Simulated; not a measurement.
Computed with DFT PBE, scalar-relativistic, plane waves, PAW. Cutoff 420 eV, Γ-centred meshes of about 0.25 Å⁻¹ or finer for metals and 0.3 Å⁻¹ for insulators (2π included), Gaussian smearing. Collinear spin where magnetic atoms keep a moment.

All energies are static (0 K, no zero-point motion).

Two forms of Co2BrCl3 were relaxed alike.

A. (ferromagnetic moments up to 2.5 μB)

```
CELL_PARAMETERS angstrom
4.40541 0.00000 0.00000
0.00000 4.40541 0.00000
0.00000 0.00000 6.23245
ATOMIC_POSITIONS crystal
Co 0.00000 0.50000 0.24408
Co 0.50000 0.00000 0.75592
Br 0.00000 0.00000 0.50000
Cl 0.50000 0.50000 0.00000
Cl 0.00000 0.00000 0.00000
Cl 0.50000 0.50000 0.50000
```

B. (ferromagnetic moments up to 2.3 μB)

```
CELL_PARAMETERS angstrom
4.61339 0.00000 0.00000
0.00000 4.61339 0.00000
0.00000 0.00000 8.66837
ATOMIC_POSITIONS crystal
Co 0.50000 0.50000 0.89742
Co 0.00000 0.00000 0.09717
Br 0.00000 0.00000 0.35708
Cl 0.50000 0.00000 0.99752
Cl 0.00000 0.50000 0.99752
Cl 0.50000 0.50000 0.65329
```

Task: Which is lower in energy, and by how much?

Result: B is lower, by 156 meV/atom. A has Br and Cl ordered on fluorite sites, space group P-4m2 (No. 115), 20.2 Å³/atom and a gap of 0.62 eV on its mesh; B has space group P4mm (No. 99), 30.7 Å³/atom and no gap. Counting Br or Cl atoms around Co (for each partner element, those within 1.25 times its shortest distance or 1.15 times the sum of covalent radii, where it is the nearest in units of that sum or under 1.3; a plus sign parts groups by distance over the sum of covalent radii), A has Co 8 and B has Co 1+4. Both come from trial cells of a structure search, whose lowest cell (R-3m, 47.7 Å³/atom) lies 129 meV/atom below the lower of the two.

No dispersion correction is applied, so the spacing and binding between layers, chains or molecules are poorly described (P4mm), and this can change margins and order among such cells. Kohn–Sham gaps at this level usually fall short of measured ones. No Hubbard U is applied to the open shell of Co. Another magnetic order may lie lower. In such compounds a missing gap is often an artefact of a semilocal functional without U, since the open shell pins the Fermi level. Cells relaxed within their symmetry can be saddle points. Some candidate types were left out of the draw beforehand, so a known form may be missing.

Time and hardware: 3 of the runs behind this (PBE cell relaxation; inputs of 6 atoms) needed 8.7 to 19 min of wall time each, on one thread of Intel Xeon at 2.5 GHz (Skylake/Cascade Lake). Launch command: `dft run input.yaml --threads 1 --pin off --max-ram 2560MiB --backend cpu --events-out ev --progress --plain --runs-dir out`. The hosts were shared, so the times are rough. The program was a development build.
